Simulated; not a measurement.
# Two states of NiO

```yaml
crystal:
  lattice:
    - [0.00955, 2.05005, 2.05002]
    - [2.06922, -0.00052, 2.06009]
    - [2.07073, 2.06164, -0.00203]
  atoms:
    - { symbol: Ni, position: [0.01213, 0.01221, 0.98143] }
    - { symbol: O, position: [0.49897, 0.53086, 0.48120] }
```

Method: r2SCAN; PAW, plane waves to 500 eV, 7×7×7 Γ-centred mesh, tetrahedron occupations, atoms fixed.

State A: Ni1 up (collinear spin). State B: no moments (collinear spin).

Q: Compare the two self-consistent states.

A: State A is lower by 421.7 meV an atom at zero smearing.

```tsv
state	free energy (meV/atom)	largest moment in a small sphere (μB)	net moment (μB/cell)	gap on mesh (eV)	pressure (GPa)	largest force (eV/Å)
A	0.0	1.65	2.00	0.74	12.5	0.22
B	421.7	0.00	0.00	metal	-1.1	0.36
```

Origin: a cell with some sites substituted, so it need not be a known compound. Caveats: empty levels are not fully converged; an odd or shifted mesh can miss the band edges, so this level's true gap may be smaller; atoms or cell far from equilibrium; gaps of Fe, Co and Ni magnets come out low on these datasets; forces and stress under tetrahedra may miss the slope of the energy; the k mesh is coarse if the cell is a metal.

Cost: of two timed runs behind this (inputs of 2 atoms), the shorter needed 57 s of wall time and the longer 4 min, on one thread (processor not recorded). The program was a development build.
